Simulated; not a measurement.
input.yaml

```yaml
crystal:
  lattice:
    - [2.5105787394, 0.0, 0.0]
    - [0.0, 2.5105787394, 0.0]
    - [0.0, 0.0, 2.5105787394]
  atoms:
    - { symbol: Ir, position: [0.0, 0.0, 0.0] }
hamiltonian:
  xc: revpbe
  pseudopotentials:
    kind: paw
    paw:
      Ir: "pseudopotentials/Ir.paw"
basis:
  ecutwfc: 420
  fft_grid_basis: typed
kpoints:
  mp_grid: { grid: [14, 14, 14], shift: [0, 0, 0] }
magnetization:
  spin_polarized: false
scf:
  occupations: { method: fermi_dirac, width: 0.1 }
  lower_state_search: "off"
output:
  stress: true
```

Terminal output

```
Engine: dft, aarch64-unknown-linux-gnu
Pseudopotentials: kind: paw
Pseudopotential: Ir, paw, valence charge 17, recommended cutoff 420 eV (normal) 
Functional definition: revPBE
  parameter kappa = 1.245
  parameter beta = 0.06672455060314922
  exchange = pbe_x(kappa = kappa, mu = beta*pi^2/3)
  correlation = pbe_c(beta = beta)
Crystal: 1 atoms, lattice volume = 15.824 Å³
Basis set: ecut = 420 eV, 305 PW (Γ)
Bands: 13, of which v1, the nominal top of the filled ones, is band 9 counted from 1 (8 counted from 0)
Symmetry: 48 space group operations
Space group: Pm-3m (ITA 221), of the structure as read, at distance tolerance 2.5e-5 Å
k-points: 120 of 2744
Non-local potential: Ir, projectors of the file, l = 0: 3, l = 1: 2, l = 2: 2, l = 3: 1
PAW form: soft (Blöchl's): semilocal exchange-correlation on the pseudo side does not see the compensation charge
PAW frozen core: Ir, regenerated for the run's functional, and the local potential with it (the file was generated under x = pbe(κ = 0.804, μ = 0.2195149727645171), c = pbe(β = 0.06672455060314922))
PAW one-centre angular grid: Ir, 590 points (default); XC on 64 Gauss nodes
Initial density: superposition of atomic densities (neutral atoms: chi_scale 0, normalization atom), corrected by the library's trained network
Initial wavefunctions: pseudopotential atomic-orbital guess
Functional: x = revpbe(κ = 1.245, μ = 0.2195149727645171), c = pbe(β = 0.06672455060314922)
SCF iter   1: F=—  HF=-11943.838072 eV  |F-HF|=—  |Δ(HF+E_count)|=         —  Δρ=2.68e-3  dr2=3.88e-4  ethr=1.77e-3  ⟨swp⟩=5.0  Hψ=8226  notcnv=0
SCF iter   2: F=—  HF=-11943.838676 eV  |F-HF|=—  |Δ(HF+E_count)|=   6.04e-4  Δρ=1.63e-3  dr2=1.61e-4  ethr=2.28e-6  ⟨swp⟩=2.3  Hψ=3148  notcnv=0
SCF iter   3: F=—  HF=-11943.839036 eV  |F-HF|=—  |Δ(HF+E_count)|=   3.60e-4  Δρ=1.39e-4  dr2=1.35e-6  ethr=9.50e-7  ⟨swp⟩=2.1  Hψ=1996  notcnv=0
SCF iter   4: F=—  HF=-11943.839029 eV  |F-HF|=—  |Δ(HF+E_count)|=   7.57e-6  Δρ=4.43e-5  dr2=2.38e-7  ethr=7.96e-9  ⟨swp⟩=2.0  Hψ=2507  notcnv=0
iter 5 did not close the SCF: its close was put off for the readings that it lacked (scf_convergence_deferred on its scf_iter line)
SCF iter   5: F=-11943.839029 eV  HF=-11943.839029 eV  |F-HF|=2.98e-8  |Δ(HF+E_count)|=   4.96e-8  Δρ=1.77e-5  dr2=4.41e-8  ethr=1.40e-9  ⟨swp⟩=2.1  Hψ=2368  notcnv=0
SCF iter   6: F=-11943.839029 eV  HF=-11943.839029 eV  |F-HF|=1.90e-9  |Δ(HF+E_count)|=   1.14e-8  Δρ=4.70e-6  dr2=3.06e-9  ethr=2.59e-10  ⟨swp⟩=2.0  Hψ=4719  notcnv=0
SCF 1 converged in 6 iterations: F = -11943.839029 eV  dr2 = 3.06e-9
SCF converged after 6 iterations
Free energy (F): -11943.839029 eV
Harris-Foulkes:  -11943.839029 eV  (|F-HF|=1.90e-9)
Internal energy: -11943.796694 eV  (E = F + TS)
E sigma→0 (E₀):  -11943.817861 eV
Entropy (-TS):   -0.042335 eV (-42.335 meV/atom)
Fermi energy:    22.326554 eV
--- Per-component energies (eV) ---
  E_band       = -132.391764
  E_kinetic    = 624.523016
  E_local      = -1279.862995  (includes V_loc(G=0)·N_el)
  E_nonlocal   = 74.211697
  E_hartree    = 490.419362
  E_xc         = -267.907297
  E_vxc        = -299.708447  (∫ρ·V_xc dr)
  E_paw        = -9233.626544  (= ΣΔE_a)
  E_vpaw       = -232.396218  (= ΣTr[D̂ρ^β])
  E_aug_tail   = 0.000068  (compensation charges beyond the density's cutoff)
  E_ewald      = -2351.530805
  E_core_change = -0.023195  (= ΣΔE_core)
  E_smearing   = -0.042335  (= −TS)
  E_closure    = 0.000000  (closes the sum)
  Σ components = -11943.839029   (vs F -11943.839029, Δ=0.00e0)
--- Stress (GPa, compression-positive) ---
       23.541421       0.000000       0.000000
        0.000000      23.541421       0.000000
        0.000000       0.000000      23.541421
  P = ⅓ Tr σ = 23.5414 GPa (235.414 kbar)
```

Run time: the revPBE equation of state behind this needed 0.77 s of wall time on 2 threads of Arm Neoverse V2. The host was shared with other jobs. The program was a development build.
